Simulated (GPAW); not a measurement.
# CuO (Pm-3m) in GPAW: a series of runs

The runs below take CuO through relaxation of cell and atoms, with PBEsol.

All numbers are computed with GPAW 26.7.0; they aren't measurements. Logs are shortened: lines on timing, memory, paths and dates and some standing lists are left out, and cuts for length are marked. The log counts tension as positive stress, the text compression.

**1. The crystal as given**

It takes space group Pm-3m (No. 221, cubic). The conventional cell has a = 2.553 Å, b = 2.553 Å, c = 2.553 Å, α = 90.00°, β = 90.00°, γ = 90.00°. Cu (site symmetry m-3m) has 8 O at 2.21 Å as nearest neighbours. Around O (site symmetry m-3m) lie 8 Cu at 2.21 Å.

Measurements of this composition are mostly on another form, of space group No. 15.

**2. Relaxation of cell and atoms, PBEsol, target pressure 20 GPa, at which the enthalpy is minimised**

The input, run.py:

```python
from ase.filters import FrechetCellFilter
from ase.io import read, write
from ase.optimize import BFGS
from ase.units import GPa
from gpaw import GPAW, PW, setup_paths

setup_paths.insert(0, '.')

atoms = read('CuO.xyz')

calc = GPAW(mode=PW(800),
            xc='PBEsol',
            kpts={'size': (10, 10, 10), 'gamma': True},
            occupations={'name': 'fermi-dirac', 'width': 0.05},
            nbands=19,
            convergence={'density': 1e-05, 'forces': 0.0001},
            maxiter=150,
            txt='gpaw.txt')
atoms.calc = calc
opt = BFGS(FrechetCellFilter(atoms, scalar_pressure=20 * GPa), trajectory='relax.traj', logfile='-')
done = opt.run(fmax=0.02, steps=60)
calc.write('gs.gpw')
write('result.traj', atoms)
print('Converged:', done)
print('Cell:', atoms.cell.cellpar().round(4))
print('Volume:', round(atoms.get_volume(), 4))
print(atoms.get_scaled_positions().round(5))
```

The input, CuO.xyz:

```xyz
2
Lattice="2.5525506100 0.0000000000 0.0000000000 0.0000000000 2.5525506100 0.0000000000 0.0000000000 0.0000000000 2.5525506100" Properties=species:S:1:pos:R:3 pbc="T T T"
Cu     0.0000000000      0.0000000000      0.0000000000
O      1.2762753050      1.2762753050      1.2762753050
```

Potentials or basis: PAW data sets generated in the run's folder for this functional, pw.

Started as:

```console
gpaw-setup -f PBEsol Cu O
OMP_NUM_THREADS=1 python run.py
```

gpaw.txt:

```text
__  _  _
 | _ |_)|_||  |
 |__||  | ||/\| - 26.7.0

Input parameters:
  mode=PW(ecut=800.0),
  convergence={'density': 1e-05, 'forces': 0.0001},
  kpts=MonkhorstPack(size=(10, 10, 10), gamma=True),
  maxiter=150,
  nbands=19,
  occupations=Occupations(name='fermi-dirac', width=0.05),
  xc=XC(name='PBEsol')

Diagonalizing LCAO Hamiltonian
Converting LCAO to pw mode
   .-----.
  /|     |
 * |     |
 | .-O---.
 |/     /
 Cu----*

Atoms  # Å, Bohr magnetons
|   | symbol |        x |        y |        z |    initial magnetic moments |
|---|--------|----------|----------|----------|-----------------------------|
| 0 |     Cu | 0.000000 | 0.000000 | 0.000000 | ( 0.0000,  0.0000,  0.0000) |
| 1 |      O | 1.276275 | 1.276275 | 1.276275 | ( 0.0000,  0.0000,  0.0000) |

Unit cell  # Å
| periodic |        x |        y |        z |  lengths |    angles |
|----------|----------|----------|----------|----------|-----------|
|      yes | 2.552551 | 0.000000 | 0.000000 | 2.552551 | 90.000000 |
|      yes | 0.000000 | 2.552551 | 0.000000 | 2.552551 | 90.000000 |
|      yes | 0.000000 | 0.000000 | 2.552551 | 2.552551 | 90.000000 |

Number of symmetries: 48
Symmetry operations  # r_c * U_cc + t_c -> r_c
|    | kind |            matrix            |
|----|------|------------------------------|
|  0 |  E   |  1, 0, 0,  0, 1, 0,  0, 0, 1 |
|  1 |  σ   |  1, 0, 0,  0, 1, 0,  0, 0,-1 |
|  2 |  σ   |  1, 0, 0,  0, 0, 1,  0, 1, 0 |
|  3 |  C4  |  1, 0, 0,  0, 0, 1,  0,-1, 0 |
|  4 |  C4  |  1, 0, 0,  0, 0,-1,  0, 1, 0 |
|  5 |  σ   |  1, 0, 0,  0, 0,-1,  0,-1, 0 |
|  6 |  σ   |  1, 0, 0,  0,-1, 0,  0, 0, 1 |
|  7 |  C2  |  1, 0, 0,  0,-1, 0,  0, 0,-1 |
|  8 |  σ   |  0, 1, 0,  1, 0, 0,  0, 0, 1 |
|  9 |  C2  |  0, 1, 0,  1, 0, 0,  0, 0,-1 |
| 10 |  C3  |  0, 1, 0,  0, 0, 1,  1, 0, 0 |
| 11 |  S6  |  0, 1, 0,  0, 0, 1, -1, 0, 0 |
| 12 |  S6  |  0, 1, 0,  0, 0,-1,  1, 0, 0 |
| 13 |  C3  |  0, 1, 0,  0, 0,-1, -1, 0, 0 |
| 14 |  C4  |  0, 1, 0, -1, 0, 0,  0, 0, 1 |
| 15 |  S4  |  0, 1, 0, -1, 0, 0,  0, 0,-1 |
| 16 |  C3  |  0, 0, 1,  1, 0, 0,  0, 1, 0 |
| 17 |  S6  |  0, 0, 1,  1, 0, 0,  0,-1, 0 |
| 18 |  σ   |  0, 0, 1,  0, 1, 0,  1, 0, 0 |
| 19 |  C4  |  0, 0, 1,  0, 1, 0, -1, 0, 0 |
| 20 |  C2  |  0, 0, 1,  0,-1, 0,  1, 0, 0 |
| 21 |  S4  |  0, 0, 1,  0,-1, 0, -1, 0, 0 |
| 22 |  S6  |  0, 0, 1, -1, 0, 0,  0, 1, 0 |
| 23 |  C3  |  0, 0, 1, -1, 0, 0,  0,-1, 0 |
| 24 |  S6  |  0, 0,-1,  1, 0, 0,  0, 1, 0 |
| 25 |  C3  |  0, 0,-1,  1, 0, 0,  0,-1, 0 |
| 26 |  C4  |  0, 0,-1,  0, 1, 0,  1, 0, 0 |
| 27 |  σ   |  0, 0,-1,  0, 1, 0, -1, 0, 0 |
| 28 |  S4  |  0, 0,-1,  0,-1, 0,  1, 0, 0 |
| 29 |  C2  |  0, 0,-1,  0,-1, 0, -1, 0, 0 |
| 30 |  C3  |  0, 0,-1, -1, 0, 0,  0, 1, 0 |
| 31 |  S6  |  0, 0,-1, -1, 0, 0,  0,-1, 0 |
| 32 |  C4  |  0,-1, 0,  1, 0, 0,  0, 0, 1 |
| 33 |  S4  |  0,-1, 0,  1, 0, 0,  0, 0,-1 |
[... 184 lines left out ...]
|          0 |       -11.545 |     2.000 |
|          1 |         4.840 |     2.000 |
|          2 |         4.840 |     2.000 |
|          3 |         6.416 |     2.000 |
|          4 |         6.416 |     2.000 |
|          5 |         6.416 |     2.000 |
[... 9 lines left out ...]
|         15 |        42.980 |     0.000 |
|         16 |        43.372 |     0.000 |
|        ... |               |           |
|         18 |        43.381 |     0.000 |

No gap
No difference between direct/indirect transitions

Stress tensor  # eV/Ang^3
|         x |         y |         z |
|-----------|-----------|-----------|
| -0.073583 |  0.000000 |  0.000000 |
|  0.000000 | -0.073583 |  0.000000 |
|  0.000000 |  0.000000 | -0.073583 |

Forces  # eV/Ang
|        x |        y |        z |
|----------|----------|----------|
| -0.00000 | -0.00000 |  0.00000 |  # Cu   0
|  0.00000 |  0.00000 | -0.00000 |  # O    1

Interpolating wave functions to new cell
   .-----.
  /|     |
 * |     |
 | .-O---.
 |/     /
 Cu----*

Atoms  # Å, Bohr magnetons
|   | symbol |         x |         y |        z |    initial magnetic moments |
|---|--------|-----------|-----------|----------|-----------------------------|
| 0 |     Cu | -0.000000 | -0.000000 | 0.000000 | ( 0.0000,  0.0000,  0.0000) |
| 1 |      O |  1.272396 |  1.272396 | 1.272396 | ( 0.0000,  0.0000,  0.0000) |

Unit cell  # Å
| periodic |        x |        y |        z |  lengths |    angles |
|----------|----------|----------|----------|----------|-----------|
|      yes | 2.544793 | 0.000000 | 0.000000 | 2.544793 | 90.000000 |
|      yes | 0.000000 | 2.544793 | 0.000000 | 2.544793 | 90.000000 |
|      yes | 0.000000 | 0.000000 | 2.544793 | 2.544793 | 90.000000 |

Number of symmetries: 48
Symmetry operations  # r_c * U_cc + t_c -> r_c
|    | kind |            matrix            |
|----|------|------------------------------|
|  0 |  E   |  1, 0, 0,  0, 1, 0,  0, 0, 1 |
|  1 |  σ   |  1, 0, 0,  0, 1, 0,  0, 0,-1 |
|  2 |  σ   |  1, 0, 0,  0, 0, 1,  0, 1, 0 |
|  3 |  C4  |  1, 0, 0,  0, 0, 1,  0,-1, 0 |
|  4 |  C4  |  1, 0, 0,  0, 0,-1,  0, 1, 0 |
|  5 |  σ   |  1, 0, 0,  0, 0,-1,  0,-1, 0 |
|  6 |  σ   |  1, 0, 0,  0,-1, 0,  0, 0, 1 |
|  7 |  C2  |  1, 0, 0,  0,-1, 0,  0, 0,-1 |
|  8 |  σ   |  0, 1, 0,  1, 0, 0,  0, 0, 1 |
|  9 |  C2  |  0, 1, 0,  1, 0, 0,  0, 0,-1 |
| 10 |  C3  |  0, 1, 0,  0, 0, 1,  1, 0, 0 |
| 11 |  S6  |  0, 1, 0,  0, 0, 1, -1, 0, 0 |
| 12 |  S6  |  0, 1, 0,  0, 0,-1,  1, 0, 0 |
| 13 |  C3  |  0, 1, 0,  0, 0,-1, -1, 0, 0 |
| 14 |  C4  |  0, 1, 0, -1, 0, 0,  0, 0, 1 |
| 15 |  S4  |  0, 1, 0, -1, 0, 0,  0, 0,-1 |
| 16 |  C3  |  0, 0, 1,  1, 0, 0,  0, 1, 0 |
| 17 |  S6  |  0, 0, 1,  1, 0, 0,  0,-1, 0 |
| 18 |  σ   |  0, 0, 1,  0, 1, 0,  1, 0, 0 |
| 19 |  C4  |  0, 0, 1,  0, 1, 0, -1, 0, 0 |
| 20 |  C2  |  0, 0, 1,  0,-1, 0,  1, 0, 0 |
| 21 |  S4  |  0, 0, 1,  0,-1, 0, -1, 0, 0 |
| 22 |  S6  |  0, 0, 1, -1, 0, 0,  0, 1, 0 |
| 23 |  C3  |  0, 0, 1, -1, 0, 0,  0,-1, 0 |
| 24 |  S6  |  0, 0,-1,  1, 0, 0,  0, 1, 0 |
| 25 |  C3  |  0, 0,-1,  1, 0, 0,  0,-1, 0 |
| 26 |  C4  |  0, 0,-1,  0, 1, 0,  1, 0, 0 |
| 27 |  σ   |  0, 0,-1,  0, 1, 0, -1, 0, 0 |
| 28 |  S4  |  0, 0,-1,  0,-1, 0,  1, 0, 0 |
| 29 |  C2  |  0, 0,-1,  0,-1, 0, -1, 0, 0 |
| 30 |  C3  |  0, 0,-1, -1, 0, 0,  0, 1, 0 |
| 31 |  S6  |  0, 0,-1, -1, 0, 0,  0,-1, 0 |
| 32 |  C4  |  0,-1, 0,  1, 0, 0,  0, 0, 1 |
| 33 |  S4  |  0,-1, 0,  1, 0, 0,  0, 0,-1 |
[... 183 lines left out ...]
|          0 |       -11.491 |     2.000 |
|          1 |         4.939 |     2.000 |
|          2 |         4.939 |     2.000 |
|          3 |         6.533 |     2.000 |
|          4 |         6.533 |     2.000 |
|          5 |         6.533 |     2.000 |
[... 9 lines left out ...]
|         15 |        43.255 |     0.000 |
|         16 |        43.255 |     0.000 |
|        ... |               |           |
|         18 |        43.677 |     0.000 |

No gap
No difference between direct/indirect transitions

Stress tensor  # eV/Ang^3
|         x |         y |         z |
|-----------|-----------|-----------|
| -0.088688 | -0.000000 |  0.000000 |
| -0.000000 | -0.088688 |  0.000000 |
|  0.000000 |  0.000000 | -0.088688 |

Forces  # eV/Ang
|        x |        y |        z |
|----------|----------|----------|
|  0.00000 | -0.00000 | -0.00000 |  # Cu   0
| -0.00000 | -0.00000 | -0.00000 |  # O    1

Interpolating wave functions to new cell

           O

       Cu

Atoms  # Å, Bohr magnetons
|   | symbol |         x |        y |         z |    initial magnetic moments |
|---|--------|-----------|----------|-----------|-----------------------------|
| 0 |     Cu | -0.000000 | 0.000000 | -0.000000 | ( 0.0000,  0.0000,  0.0000) |
| 1 |      O |  1.263440 | 1.263440 |  1.263440 | ( 0.0000,  0.0000,  0.0000) |

Unit cell  # Å
| periodic |         x |         y |        z |  lengths |    angles |
|----------|-----------|-----------|----------|----------|-----------|
|      yes |  2.526881 |  0.000000 | 0.000000 | 2.526881 | 90.000000 |
|      yes |  0.000000 |  2.526881 | 0.000000 | 2.526881 | 90.000000 |
|      yes | -0.000000 | -0.000000 | 2.526881 | 2.526881 | 90.000000 |

Number of symmetries: 48
Symmetry operations  # r_c * U_cc + t_c -> r_c
|    | kind |            matrix            |
|----|------|------------------------------|
|  0 |  E   |  1, 0, 0,  0, 1, 0,  0, 0, 1 |
|  1 |  σ   |  1, 0, 0,  0, 1, 0,  0, 0,-1 |
|  2 |  σ   |  1, 0, 0,  0, 0, 1,  0, 1, 0 |
|  3 |  C4  |  1, 0, 0,  0, 0, 1,  0,-1, 0 |
|  4 |  C4  |  1, 0, 0,  0, 0,-1,  0, 1, 0 |
|  5 |  σ   |  1, 0, 0,  0, 0,-1,  0,-1, 0 |
|  6 |  σ   |  1, 0, 0,  0,-1, 0,  0, 0, 1 |
|  7 |  C2  |  1, 0, 0,  0,-1, 0,  0, 0,-1 |
|  8 |  σ   |  0, 1, 0,  1, 0, 0,  0, 0, 1 |
|  9 |  C2  |  0, 1, 0,  1, 0, 0,  0, 0,-1 |
| 10 |  C3  |  0, 1, 0,  0, 0, 1,  1, 0, 0 |
| 11 |  S6  |  0, 1, 0,  0, 0, 1, -1, 0, 0 |
| 12 |  S6  |  0, 1, 0,  0, 0,-1,  1, 0, 0 |
| 13 |  C3  |  0, 1, 0,  0, 0,-1, -1, 0, 0 |
| 14 |  C4  |  0, 1, 0, -1, 0, 0,  0, 0, 1 |
| 15 |  S4  |  0, 1, 0, -1, 0, 0,  0, 0,-1 |
| 16 |  C3  |  0, 0, 1,  1, 0, 0,  0, 1, 0 |
| 17 |  S6  |  0, 0, 1,  1, 0, 0,  0,-1, 0 |
| 18 |  σ   |  0, 0, 1,  0, 1, 0,  1, 0, 0 |
| 19 |  C4  |  0, 0, 1,  0, 1, 0, -1, 0, 0 |
| 20 |  C2  |  0, 0, 1,  0,-1, 0,  1, 0, 0 |
| 21 |  S4  |  0, 0, 1,  0,-1, 0, -1, 0, 0 |
| 22 |  S6  |  0, 0, 1, -1, 0, 0,  0, 1, 0 |
| 23 |  C3  |  0, 0, 1, -1, 0, 0,  0,-1, 0 |
| 24 |  S6  |  0, 0,-1,  1, 0, 0,  0, 1, 0 |
| 25 |  C3  |  0, 0,-1,  1, 0, 0,  0,-1, 0 |
| 26 |  C4  |  0, 0,-1,  0, 1, 0,  1, 0, 0 |
| 27 |  σ   |  0, 0,-1,  0, 1, 0, -1, 0, 0 |
| 28 |  S4  |  0, 0,-1,  0,-1, 0,  1, 0, 0 |
| 29 |  C2  |  0, 0,-1,  0,-1, 0, -1, 0, 0 |
| 30 |  C3  |  0, 0,-1, -1, 0, 0,  0, 1, 0 |
| 31 |  S6  |  0, 0,-1, -1, 0, 0,  0,-1, 0 |
| 32 |  C4  |  0,-1, 0,  1, 0, 0,  0, 0, 1 |
| 33 |  S4  |  0,-1, 0,  1, 0, 0,  0, 0,-1 |
[... 183 lines left out ...]
|          0 |       -11.363 |     2.000 |
|          1 |         5.170 |     2.000 |
|          2 |         5.170 |     2.000 |
|          3 |         6.808 |     2.000 |
|          4 |         6.808 |     2.000 |
|          5 |         6.808 |     2.000 |
[... 9 lines left out ...]
|         15 |        43.900 |     0.000 |
|         16 |        43.900 |     0.000 |
|        ... |               |           |
|         18 |        44.373 |     0.000 |

No gap
No difference between direct/indirect transitions

Stress tensor  # eV/Ang^3
|         x |         y |         z |
|-----------|-----------|-----------|
| -0.126192 |  0.000000 |  0.000000 |
|  0.000000 | -0.126192 |  0.000000 |
|  0.000000 |  0.000000 | -0.126192 |

Forces  # eV/Ang
|        x |        y |       z |
|----------|----------|---------|
| -0.00000 | -0.00000 | 0.00000 |  # Cu   0
|  0.00000 | -0.00000 | 0.00000 |  # O    1

# Writing to gs.gpw (mode='')
```

Wall time 98 s (1 thread of Intel Xeon Platinum 8259CL at 2.50GHz (Skylake/Cascade Lake), shared host); peak memory 0.2 GiB.

Results:

| Quantity | Value |
| --- | --- |
| Free energy | -9.6097 eV |
| Relaxed volume | 8.07 Å³/atom |
| Relaxed cell | a = 2.527 Å, b = 2.527 Å, c = 2.527 Å, α = 90.00°, β = 90.00°, γ = 90.00° |
| Space group after relaxing (to 0.05 Å) | Pm-3m (No. 221) |
| Energy change on relaxing (the enthalpy is what falls) | +25.8 meV/atom |
| Ionic steps | 3 |
| Pressure after relaxing | 20.2 GPa |
| Band gap on the k mesh | none (metal or under the smearing width) |

The path:
| step | energy change (eV) | largest force (eV/Å) | pressure (GPa) | volume (Å³) |
| --- | --- | --- | --- | --- |
| 1 | 0.0000 | 0.0000 | 11.79 | 16.63 |
| 2 | 0.0130 | 0.0000 | 14.21 | 16.48 |
| 3 | 0.0516 | 0.0000 | 20.22 | 16.13 |

Final structure:
```cif
data_structure
_symmetry_space_group_name_H-M 'P 1'
_symmetry_Int_Tables_number 1
_cell_length_a 2.5269
_cell_length_b 2.5269
_cell_length_c 2.5269
_cell_angle_alpha 90.000
_cell_angle_beta 90.000
_cell_angle_gamma 90.000
_cell_volume 16.13
loop_
_atom_site_label
_atom_site_type_symbol
_atom_site_fract_x
_atom_site_fract_y
_atom_site_fract_z
_atom_site_occupancy
Cu1 Cu 0.00000 0.00000 0.00000 1
O1 O 0.50000 0.50000 0.50000 1
```

Levels at points of the mesh, in eV from the Fermi level:
```
           k point  band 6  band 7  band 8  band 9  band 10  band 11  band 12  band 13
(0.00, 0.00, 0.00)   -2.23   -1.82   -1.82   -1.82     1.41    16.15    16.15    21.33
(0.50, 0.00, 0.00)   -1.75   -1.25    0.49    0.49     7.02     8.91    17.79    18.64
(0.50, 0.50, 0.00)   -2.39   -2.33   -1.27   -1.11     5.61    12.26    12.26    18.09
(0.50, 0.50, 0.50)   -1.23    0.40    0.40    0.40     6.95     6.95     6.95    14.73
```

Caveat: with this Cu data set, volumes or pressures lay over 1.5 % or 2 GPa off other programs in two to four cells of ten; the real-space grid changes only in steps as the cell moves; an odd number of electrons without spin polarisation forces a metal; a magnetic or distorted state may lie lower; the run has no spin polarisation; semilocal functionals often make such compounds metallic where correlation or magnetic order opens a gap, which also shifts bond lengths.

**3. Relaxation of cell and atoms, PBEsol, target pressure 30 GPa, at which the enthalpy is minimised**

run.py: that of step 2 with these lines changed.

```diff
@@ -19,3 +19,3 @@
 atoms.calc = calc
-opt = BFGS(FrechetCellFilter(atoms, scalar_pressure=20 * GPa), trajectory='relax.traj', logfile='-')
+opt = BFGS(FrechetCellFilter(atoms, scalar_pressure=30 * GPa), trajectory='relax.traj', logfile='-')
 done = opt.run(fmax=0.02, steps=60)
```

CuO.xyz is that of step 2.

Potentials or basis: PAW data sets generated in the run's folder for this functional, pw.

Started as:

```console
gpaw-setup -f PBEsol Cu O
OMP_NUM_THREADS=1 python run.py
```

Wall time 2 min (1 thread of Intel Xeon Platinum 8259CL at 2.50GHz (Skylake/Cascade Lake), shared host); peak memory 0.22 GiB.

It converged, with:

- Free energy: -9.5308 eV
- Relaxed volume: 7.82 Å³/atom
- Relaxed cell: a = 2.501 Å, b = 2.501 Å, c = 2.501 Å, α = 90.00°, β = 90.00°, γ = 90.00°
- Space group after relaxing (to 0.05 Å): Pm-3m (No. 221)
- Energy change on relaxing (the enthalpy is what falls): +65.0 meV/atom
- Ionic steps: 4
- Pressure after relaxing: 30.0 GPa
- Band gap on the k mesh: none (metal or under the smearing width)

The path:
```
step  energy change (eV)  largest force (eV/Å)  pressure (GPa)  volume (Å³)
   1              0.0000                0.0000           11.79        16.63
   2              0.0318                0.0000           17.29        16.30
   3              0.1395                0.0000           31.01        15.60
   4              0.1300                0.0000           29.95        15.65
```

Final structure:
```
CELL_PARAMETERS angstrom
2.50119 0.00000 0.00000
0.00000 2.50119 0.00000
0.00000 0.00000 2.50119
ATOMIC_POSITIONS crystal
Cu 0.00000 0.00000 0.00000
O 0.50000 0.50000 0.50000
```

Levels at points of the mesh, in eV from the Fermi level:
```csv
k point,band 5,band 6,band 7,band 8,band 9,band 10,band 11,band 12,band 13,band 14
"(0.00, 0.00, 0.00)",-2.34,-2.34,-1.89,-1.89,-1.89,1.62,16.30,16.30,21.79,21.79
"(0.50, 0.00, 0.00)",-3.69,-1.81,-1.29,0.50,0.50,7.21,9.20,17.85,18.91,18.91
"(0.50, 0.50, 0.00)",-2.48,-2.48,-2.39,-1.30,-1.17,5.74,12.53,12.53,18.37,26.16
"(0.50, 0.50, 0.50)",-1.27,-1.27,0.42,0.42,0.42,6.97,6.97,6.97,15.21,24.04
```

Caveat: with this Cu data set, volumes or pressures lay over 1.5 % or 2 GPa off other programs in two to four cells of ten; the real-space grid changes only in steps as the cell moves; an odd number of electrons without spin polarisation forces a metal; a magnetic or distorted state may lie lower; the run has no spin polarisation; semilocal functionals often make such compounds metallic where correlation or magnetic order opens a gap, which also shifts bond lengths.
